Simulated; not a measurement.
A crystal relaxed with r2SCAN in a plane-wave code has space group P6_3/mmc (No. 194) and a = 3.892 Å, c = 6.737 Å.

| atom | site | x | y | z |
| --- | --- | --- | --- | --- |
| Na | 2a | 0.0000 | 0.0000 | 0.0000 |
| Xx | 2c | 0.3333 | 0.6667 | 0.2500 |

r2SCAN gives a direct gap of 5.86 eV at Γ. HSE06 gives a direct gap of 6.45 eV at Γ. Meshes: r2SCAN 12×12×4, HSE06 6×6×4. r2SCAN's ε∞ is 2.4 in all directions.

Task: Which element is Xx?
A. Cl
B. F
C. H
D. I

Result: A. Xx is Cl: NaCl built on the NiAs prototype. Around Na lie 6 Cl at 2.81 Å; around Cl lie 6 Na at 2.81 Å.

Simulation only: spin-unpolarised, and no claim that this is the phase found in nature.

The meshes of the hybrids are coarse, so their gaps aren't converged to the digits shown.

Cost: 8 timed runs behind this (inputs of 4 atoms) needed 2.8 to 79 s of wall time each (median 13 s), on 2 threads of Arm Neoverse V1. The hosts were shared with other jobs. The program was a development build.
